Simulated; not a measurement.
Theory: DFT PBE, scalar-relativistic, plane waves, PAW. Settings: cutoff 420 eV, Γ-centred meshes spaced at most about 0.3 Å⁻¹ (2π included), Gaussian smearing. No spin polarisation.

These are static total energies at zero pressure.

Task: Which of these relaxed structures of KBr is the lowest in energy?
A.

Space group P6_3/mmc (No. 194). a = 5.676 Å, b = 5.676 Å, c = 6.644 Å, α = 90.00°, β = 90.00°, γ = 120.00°
```tsv
atom	site	symmetry	x	y	z
K	2d	-6m2	0.6667	0.3333	0.2500
Br	2c	-6m2	0.3333	0.6667	0.2500
```

B.

Space group Fm-3m (No. 225). a = 6.705 Å, b = 6.705 Å, c = 6.705 Å, α = 90.00°, β = 90.00°, γ = 90.00°
```csv
atom,site,symmetry,x,y,z
K,4a,m-3m,0.0000,0.0000,0.0000
Br,4b,m-3m,0.5000,0.0000,0.0000
```

C.

Space group Pm-3m (No. 221). a = 4.043 Å, b = 4.043 Å, c = 4.043 Å, α = 90.00°, β = 90.00°, γ = 90.00°
```tsv
atom	site	symmetry	x	y	z
K	1a	m-3m	0.0000	0.0000	0.0000
Br	1b	m-3m	0.5000	0.5000	0.5000
```

Result: B. The next of these, A, lies 41 meV/atom higher. Forms: B rock salt type, Fm-3m; A P6_3/mmc; C caesium chloride type, Pm-3m. Counting Br atoms around K (those within 1.25 times the shortest such distance or 1.15 times the sum of covalent radii): B has K 6; A has K 5; C has K 8. Origin: A, invented; B, reached from a cell as deposited in COD, among other starts; C, reached from a Materials Project cell.

Cells relaxed within their symmetry can be saddle points. Some structure types and database cells were kept out of the candidates from the start, so a known form may be missing.
